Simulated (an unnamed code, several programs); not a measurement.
Cu₂O built on the antifluorite prototype, relaxed with r2SCAN in the unnamed code (plane waves, PAW): it is cubic, Fm-3m (No. 225); a = 5.093 Å in the conventional setting, 11.01 Å³ an atom. O has 8 Cu at 2.21 Å; Cu has 4 O at 2.21 Å. The cell was then scaled with its shape and fractional coordinates held. All values are calculated for a non-magnetic cell, which may be hypothetical.

```csv
V (Å³/atom),E (meV/atom)
10.346,19.11
11.006,0.00
11.336,4.07
11.666,15.34
```

Problem. Pass a cubic E = c₀ + c₁u + c₂u² + c₃u³, with u = V − 11.088 Å³, through these points.

Solution. c₀ = 0.26, c₁ = +6.350, c₂ = 37.932, c₃ = -6.5508 (meV and Å³).

Problem. Where is the minimum, and what bulk modulus follows?

Solution. dE/du = 0 at u = -0.082, so V₀ = 11.01 Å³. B = V₀ d²E/dV² = 11.01 × (2c₂ + 6c₃u) = 11.01 × 79.085 = 870 meV/Å³, and 1 meV/Å³ is 0.16022 GPa: 139 GPa. A third-order Birch-Murnaghan fit to all five points gives 11.00 Å³ and 138 GPa.

Problem. Predict the energy and the pressure at the withheld volume, 10.676 Å³.

Solution. With u = -0.412: E ≈ 4.54 meV and P = −dE/dV ≈ +4.52 GPa. The run gives 4.49 meV and, from its stress, +4.50 GPa.

Time and hardware: 5 of the runs behind this (r2SCAN single point; inputs of 3 atoms) took 4.1 to 4.2 s of wall time each (median 4.1 s), on 2 threads of Arm Neoverse N1. Launch command: `dft run input.yaml --threads 2 --pin off --max-ram 2764MiB --backend cpu --events-out ev --progress --plain --runs-dir out`. The hosts were shared, and the unnamed code was a development build.
